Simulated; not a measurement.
**LaS (rocksalt): exact exchange against the cheap answer (a further series)**

One table from this session's results is given with a row withheld; the runs are named, their logs left out.

Method: DFT at several levels, plane waves, PAW.

1 further run of the same task is left out (it didn't finish).

## The system as given

Symmetry: Fm-3m, No. 225, cubic system. Conventional cell: a = 5.842 Å, b = 5.842 Å, c = 5.842 Å, α = 90.00°, β = 90.00°, γ = 90.00°. La (site symmetry m-3m) is surrounded by 6 S at 2.92 Å. S (site symmetry m-3m) has 6 La at 2.92 Å as nearest neighbours.

Structure file:

```xyz
2
Lattice="0.0000 2.9210 2.9210 2.9210 0.0000 2.9210 2.9210 2.9210 0.0000" Properties=species:S:1:pos:R:3 pbc="T T T"
La    2.9210    2.9210    2.9210
S     0.0000    0.0000    0.0000
```

At PBE, an earlier run found 1.78 GPa for this cell of 24.923 Å³/atom (8×8×8 mesh), a metal on this mesh.

The cell stays fixed from here on.

Levels to run, all on a 6×6×6 mesh: PBE0 form (fraction 0.15); HSE06 form (fraction 0.1); HSE06 form (screening 0.6 Å⁻¹). Hardware: 4 threads of Arm Neoverse V1, shared host.

An earlier series ran PBE on this mesh: volume 24.923 Å³/atom, pressure 1.65 GPa, a metal on this mesh.

The first run:

File input.yaml:

```yaml
crystal:
  lattice:
    - [0.0, 2.9210009391, 2.9210009391]
    - [2.9210009391, 0.0, 2.9210009391]
    - [2.9210009391, 2.9210009391, 0.0]
  atoms:
    - { symbol: La, position: [0.5, 0.5, 0.5] }
    - { symbol: S, position: [0.0, 0.0, 0.0] }
basis:
  ecutwfc: 420
  ecutrho_ratio: 4
kpoints:
  mp_grid: { grid: [6, 6, 6] }
hamiltonian:
  xc: { exchange: pbe, correlation: pbe, exx: { coeff: 0.15 } }
scf:
  occupations: { method: gaussian, width: 0.05 }
  n_extra_bands: 9
output:
  forces: true
  stress: true
  eigenvalues: true
  populations: true
  hubbard: { sites: [{ species: La, l: f }] }
  dos: { projected: true, de: 0.02 }
```

The run is started by

```bash
> dft run input.yaml --threads 4 --pin off --max-ram 6144MiB --backend cpu --events-out ev --progress --plain --runs-dir out
```

Among the steps run: PBE0 form (fraction 0.15); HSE06 form (fraction 0.1); HSE06 form (screening 0.6 Å⁻¹).

One of the session's tables, all rows but one given; the rest of the session is left out.

It belongs to the step «The sweep». 

```
                         level  pressure (GPa)
          PBE (earlier series)             1.7
     PBE0 form (fraction 0.15)             0.9
     HSE06 form (fraction 0.1)             1.2
HSE06 form (screening 0.6 Å⁻¹)               ?
```

**Question.** Estimate the row for HSE06 form (screening 0.6 Å⁻¹).

The run gave: pressure (GPa): 1.1. In the column «pressure (GPa)» it lies between PBE0 form (fraction 0.15) (0.9) and HSE06 form (fraction 0.1) (1.2).

Every hybrid shown leaves the cell metallic on this mesh. «metal» means no gap on the mesh; bands that overlap can still move apart without opening one. Gaps are over this coarse mesh alone, and total energies of different levels can't be compared. Spin polarisation wasn't allowed in this run. The program warned that the SCF threshold is loose for the stress of this hybrid run. For a metal under a hybrid functional this mesh is coarse.

Limits of these values: Warnings in the runs' records: filled band counts differ across k points, stress scf threshold loose, stress exchange threshold loose.

Cost: 5 timed runs behind this (inputs of 2 atoms) needed 0.5 to 48 s of wall time each (median 16 s), on 4 threads of Arm Neoverse V1. The machines were shared with other jobs. The program was a development build.
